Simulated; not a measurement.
**Charge transition levels of Ag started on a Ga site in zincblende GaN**

Supercell of 64 atoms (a = 8.996 Å, b = 8.996 Å, c = 8.996 Å, α = 90.00°, β = 90.00°, γ = 90.00°), the single k point (¼, ¼, ¼) without its symmetry partners, the program with PAW and plane waves, without spin–orbit coupling. Each charge state was relaxed with PBEsol; other functionals are single points on PBEsol atoms; where several starts ran, each row takes the lowest. The valence top and gap of the host come from its small cell on a dense mesh, with the band extrema sought between the mesh points, lined up by the mean potential. Energies hold the monopole and alignment terms (assumed dielectric constant 9.7) and put the Fermi level at the host's valence top.

PBEsol (host gap 1.70 eV):

| charge | energy less that of q = +1 (eV) | moment (μB) | nearest atoms to the placed atom or the middle of the vacant sites (Å) |
| --- | --- | --- | --- |
| +1* | 0.000 | 3.0 | N 2.12, N 2.12, N 2.12, N 2.12 |
| 0 | 0.060 | 2.0 | N 2.14, N 2.14, N 2.14, N 2.14 |
| −1 | 0.948 | 1.0 | N 2.17, N 2.17, N 2.17, N 2.18 |
| −2 | 2.458 | 0 (no spin) | N 2.19, N 2.21, N 2.21, N 2.21 |

Where do the PBEsol transition levels lie? A level (q/q′) is [E(q′) − E(q)]/(q − q′).

Among the charges computed, from the valence top: (+1/0) at 0.06 eV (with a starred state); (0/−1) at 0.89 eV; (−1/−2) at 1.51 eV.

r²SCAN (host gap 2.17 eV):

```csv
charge,energy less that of q = +1 (eV),moment (μB),nearest atoms to the placed atom or the middle of the vacant sites (Å)
+1,0.000,3.0,"N 2.12, N 2.12, N 2.12, N 2.12"
0,0.223,2.0,"N 2.14, N 2.14, N 2.14, N 2.14"
−1,1.290,1.0,"N 2.17, N 2.17, N 2.17, N 2.18"
−2,2.944,0 (no spin),"N 2.19, N 2.21, N 2.21, N 2.21"
```

Where do the r²SCAN transition levels lie? A level (q/q′) is [E(q′) − E(q)]/(q − q′).

Among the charges computed, from the valence top: (+1/0) at 0.22 eV; (0/−1) at 1.07 eV; (−1/−2) at 1.65 eV.

With a host gap of 3.00 eV, estimate where HSE06 puts the levels of the charges 0, −2.

Among the charges computed, from the valence top: (0/−2) at 1.72 eV, across charges that are missing here (it is a level only if those are never the lowest).

HSE06 (host gap 3.00 eV):

```
charge  energy less that of q = 0 (eV)  moment (μB)  nearest atoms to the placed atom or the middle of the vacant sites (Å)
     0                           0.000          2.0                                          N 2.14, N 2.14, N 2.14, N 2.14
    −2                           3.433  0 (no spin)                                          N 2.19, N 2.21, N 2.21, N 2.21
```

* the charge sits partly or wholly in a band of the host, so this cell can't place a level with this state, and a match or miss with it says little.

A level within a few tenths of an eV of an edge may be shallow, or near the edge only because that functional's gap is too small. A cell of this size at one k point can't place a shallow carrier.

Semilocal functionals tend to spread a hole or an electron that a hybrid traps, and a hybrid on PBEsol atoms lacks the distortion that traps it.

The alignment term reaches 0.36 eV here, and the levels are uncertain by a good part of that.

By PBEsol the host's top filled band at this k point lies 0.16 eV below the valence top and its lowest empty band 1.15 eV above the conduction edge. A charge in those bands shifts the levels by as much, and the point-charge term doesn't apply to it.

Substitutional Ag acts as a deep acceptor in the charge states computed. PBEsol and r²SCAN both put (0/−1) near mid-gap, so neutral Ag on this site should not be an efficient source of free holes. r²SCAN places (−1/−2) in the upper part of the gap, and the HSE06 (0/−2) level, also near the middle, suggests that Ag can take up two electrons and compensate donors.

Ag brings two fewer valence electrons than Ga, leaving two holes in t₂ orbitals that mix Ag 4d with N 2p. The moments of 2.0 and 1.0 μB for the neutral and −1 states fit formal d⁸ and d⁹ counts, and a second added electron would complete the shell. Because these orbitals are Ag–N antibonding, filling them probably explains the lengthening of the bonds from the neutral state to −2.

Both open-shell configurations are orbitally degenerate in a tetrahedral field, yet the listed bond lengths show almost no Jahn–Teller splitting; a distortion of the angles alone would not appear in them.

Run times: 22 of the runs behind this (inputs of 2 to 64 atoms) took 0.5 s to 5.9 min of wall time each (median 12 s), on 2 to 8 threads of AMD EPYC 7R13 or Arm Neoverse V2 (where recorded), plus one NVIDIA GB200 or GB300 or H100 GPU for 10 of the runs. Of these: PBEsol single point (4 runs, 2 to 64 atoms), 0.5 to 21 s each on 2 to 7 threads; PBEsol relaxation (3 runs, 64 atoms), 7.1 to 14 s each on one NVIDIA GB300 or H100 GPU, with 4 to 8 threads; r2SCAN single point (8 runs, 2 to 64 atoms), 1 to 45 s each on 2 to 8 threads, plus one NVIDIA GB200 or GB300 or H100 GPU for 4 of the runs; HSE06 single point (6 runs, 2 to 64 atoms), 16 s to 5.9 min each on 2 to 8 threads, plus one NVIDIA GB200 or H100 GPU for 2 of the runs. The times give a sense of scale, and aren't a controlled comparison. Some machines were shared, so the times are rough. The program was a development build.
